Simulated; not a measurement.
The cell is a free-standing MoSi2N4-type monolayer of MoSi2N4; cell and atoms were relaxed with r2SCAN. The sheet's in-plane cell has a = 2.893 Å, b = 2.893 Å (γ = 120.0°), and its outermost atoms lie 6.95 Å apart along the normal. Mo has 6 N at 2.08 Å and 6 Mo at 2.89 Å; N has 1 Si at 1.74 Å and 3 Mo at 2.08 Å; Si has 4 N at 1.74 Å; N has 3 Si at 1.74 Å.

```
Mo N Si
1.0
     2.89304    0.00000    0.00000
    -1.44652    2.50544    0.00000
     0.00000    0.00000   37.67410
Mo N Si
1 4 2
Direct
  0.00000 0.00000 0.34506
  0.33333 0.66667 0.37811
  0.33333 0.66667 0.31202
  0.66667 0.33333 0.43732
  0.66667 0.33333 0.25281
  0.33333 0.66667 0.42417
  0.33333 0.66667 0.26596
```
Two periodic directions, a and b.

3 runs of the program on this cell differ in the functional (and in the settings that go with it). Levels are in eV from each run's valence top; v1 is the last filled band, c1 the first empty one.

Run A, mean stress -3.4 N/m (compression positive):

| point | v2 | v1 | c1 | c2 |
| --- | --- | --- | --- | --- |
| Γ | -2.71 | 0.00 | 3.71 | 3.71 |
| M | -2.24 | -1.12 | 3.44 | 3.90 |
| K | -2.62 | -0.24 | 2.36 | 5.17 |

Run B, mean stress 0.0 N/m (compression positive):

| point | v2 | v1 | c1 | c2 |
| --- | --- | --- | --- | --- |
| Γ | -2.50 | 0.00 | 3.00 | 3.00 |
| M | -2.08 | -1.04 | 2.88 | 3.27 |
| K | -2.38 | -0.35 | 1.89 | 4.37 |

Run C, mean stress -3.4 N/m (compression positive):

| point | v2 | v1 | c1 | c2 |
| --- | --- | --- | --- | --- |
| Γ | -2.74 | 0.00 | 4.44 | 4.44 |
| M | -2.27 | -1.14 | 4.17 | 4.63 |
| K | -2.66 | -0.23 | 3.05 | 5.91 |

Problem. Match the runs to r2SCAN, HSE06, PBE0.

Solution. A is HSE06, B is r2SCAN, C is PBE0. In order of the gap: r2SCAN 1.89, HSE06 2.36, PBE0 3.05 eV. The stress vanishes for r2SCAN, which relaxed the cell.

(Calculated; spin-unpolarised; the phase may be known or hypothetical.)

Spin-orbit coupling is left out.

The program warns that its thresholds are loose for a hybrid's stress.

The meshes of the hybrids are coarse, so their gaps aren't converged to the digits shown.

Wall times with 7 atoms in the input: PBE band structure, 9.8 s; r2SCAN single point, 14 s; PBE relaxation, 28 s; r2SCAN relaxation, 55 s; HSE06 single point, 85 s; PBE0 single point, 86 s. They ran on 4 threads of Arm Neoverse V1. Launch command: `dft run input.yaml --threads 4 --pin off --max-ram 5529MiB --backend cpu --events-out ev --progress --plain --runs-dir out`. Each time covers all that its run computed. The hosts were shared with other jobs. The program was a development build.
